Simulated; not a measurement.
## Cd₂TeSe (ordering on wurtzite) under strain

An ordered 4-atom cell of Cd₂TeSe on the wurtzite lattice (P3m1), relaxed with r2SCAN in a PAW code. It is trigonal, P3m1 (No. 156); a = 4.489 Å, c = 7.341 Å in the conventional setting, 32.03 Å³ an atom. Se is surrounded by 4 Cd at 2.66–2.71 Å; Te is surrounded by 4 Cd at 2.80–2.84 Å; Cd is surrounded by 1 Se at 2.66 Å and 3 Te at 2.80 Å; Cd is surrounded by 3 Se at 2.71 Å and 1 Te at 2.84 Å.

The axes x, y and z are those of this cell:
```
CELL_PARAMETERS angstrom
4.48897 0.00000 0.00000
-2.24448 3.88756 0.00000
0.00000 0.00000 7.34109
ATOMIC_POSITIONS crystal
Se 0.66667 0.33333 0.00298
Te 0.33333 0.66667 0.49673
Cd 0.66667 0.33333 0.64099
Cd 0.33333 0.66667 0.10930
```

Unstrained: With r2SCAN the gap is 0.662 eV and direct, at Γ. The HSE06 gap is direct at Γ: 1.040 eV. Meshes: r2SCAN 6×6×4, HSE06 6×6×2. Strains are changes of length per length. After each strain the atoms were relaxed again with r2SCAN within the symmetry that the strain leaves, so tilts or polar shifts that break it weren't tested; points keep the names that they have in the unstrained zone. These are computed values for a spin-unpolarised cell that may be hypothetical; none is a measurement.

Changes of the least gap in eV (an overlap counts as a negative gap):

| strain | volume change (%) | space group | r2SCAN | HSE06 | energy rise, r2SCAN (meV/atom) |
| --- | --- | --- | --- | --- | --- |
| epitaxial -0.52 % in the xy plane, free normal strain +0.42 % | -0.6 | P3m1 | -0.011 | -0.010 | 0.4 |
| uniaxial +5.25 % along z | +5.3 | P3m1 | -0.230 | -0.245 | 20.1 |

Epitaxial -0.52 % in the xy plane, free normal strain +0.42 %. HSE06: the gap goes from 1.040 to 1.030 eV (-0.010 eV); with r2SCAN the top three valence levels at Γ, grouped 2+1 from the top over 343 meV, become 2+1 over 398 meV. Stress change with r2SCAN, compression positive: xx +0.40, yy +0.40, zz +0.02 GPa.

Uniaxial +5.25 % along z, other directions held. HSE06: the gap goes from 1.040 to 0.795 eV (-0.245 eV); with r2SCAN the top three valence levels at Γ, grouped 2+1 from the top over 343 meV, become 2+1 over 594 meV. Stress change with r2SCAN, compression positive: xx -1.31, yy -1.31, zz -3.62 GPa.

No spin-orbit coupling is included; it can move band edges with weight on the heavy atoms by tenths of an eV.

The meshes of the hybrids are coarse, so their gaps aren't converged to the digits shown.

The splittings at Γ are without spin-orbit coupling, which regroups them where it is of like size or larger.

Cost: 9 timed runs behind this (inputs of 4 atoms) took 7.9 s to 2.9 min of wall time each (median 35 s), on 2 to 4 threads of Arm Neoverse V1 (where recorded). Among them: r2SCAN single point (3 runs), 7.9 to 16 s each on 2 to 4 threads; r2SCAN relaxation, 46 s on 2 threads; HSE06 single point (3 runs), 85 s to 2.9 min each on 2 to 4 threads. Launch command of the longest: `dft run input.yaml --threads 2 --pin off --max-ram 2211MiB --backend cpu --events-out ev --progress --plain --runs-dir out`. Each time covers all that its run computed. Some hosts were shared, and the program was a development build.
